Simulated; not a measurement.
An ordered 4-atom cell of AlGaN₂ on the wurtzite lattice (P3m1), relaxed with r2SCAN: 5 runs in a plane-wave code, each a construction of maximally localised Wannier functions. The symmetry is P3m1 (No. 156, trigonal); conventional cell a = 3.143 Å, c = 5.093 Å, 10.90 Å³ an atom. Al is surrounded by 4 N at 1.89–1.90 Å; Ga is surrounded by 4 N at 1.93–1.96 Å; N is surrounded by 1 Al at 1.89 Å and 3 Ga at 1.93 Å; N is surrounded by 3 Al at 1.90 Å and 1 Ga at 1.96 Å. These are computed values for a spin-unpolarised cell that may be hypothetical; none is a measurement.

```xyz
4
Lattice="3.1434 0.0000 0.0000 -1.5717 2.7223 0.0000 0.0000 0.0000 5.0930" Properties=species:S:1:pos:R:3 pbc="T T T"
Al    0.0000    1.8149   -0.0139
Ga    1.5717    0.9074    2.5428
N     0.0000    1.8149    1.8795
N     1.5717    0.9074    4.5043
```

Windows count from the top of the filled bands; a dash means that no such window was set (without an outer window there is no disentanglement). Rows marked drawn have settings drawn at random (some not listed).

| functional | SCF mesh | trial orbitals | functions | mesh | window (eV) | frozen (eV) | settings | Ω total (Å²) | Ω invariant (Å²) | largest spread (Å²) | least projectability | interpolation miss of the model's filled bands (eV, to the nearest computed level) |
| --- | --- | --- | --- | --- | --- | --- | --- | --- | --- | --- | --- | --- |
| r2SCAN | 9×9×4 | N p | 6 | 6×6×4 | – | – | chosen | 8.40 | 8.30 | 1.50 | 0.73 | 0.040 |
| HSE06 | 6×6×4 | N p | 6 | 6×6×4 | – | – | chosen | 8.28 | 8.18 | 1.47 | 0.73 | – |
| PBE | 9×9×4 | N p (plain search) | 6 | 6×6×4 | – | – | drawn | 8.68 | 8.56 | 1.56 | 0.71 | 0.051 |
| PBE | 9×9×4 | N p | 6 | 4×4×4 | – | – | drawn | 8.22 | 8.10 | 1.52 | 0.71 | 0.141 |

Question: Estimate from these rows what the further settings give.
```csv
functional,SCF mesh,trial orbitals,functions,mesh,window (eV),frozen (eV),settings
PBE,9×9×4,N p,6,6×6×4,–,–,chosen
```

Answer:
```
functional  SCF mesh  trial orbitals  functions   mesh  window (eV)  frozen (eV)  settings  Ω total (Å²)  Ω invariant (Å²)  largest spread (Å²)  least projectability  interpolation miss of the model's filled bands (eV, to the nearest computed level)
       PBE     9×9×4             N p          6  6×6×4            –            –    chosen          8.68              8.56                 1.55                  0.71                                                                               0.047
```

Time and hardware: 5 timed runs behind this (inputs of 4 atoms) took 2.2 to 88 s of wall time each (median 2.9 s), on 4 threads of Arm Neoverse V1. Launch command: `dft run input.yaml --threads 4 --pin off --max-ram 3686MiB --backend cpu --events-out ev --progress --plain --runs-dir out`. The hosts were shared, and the program was a development build.
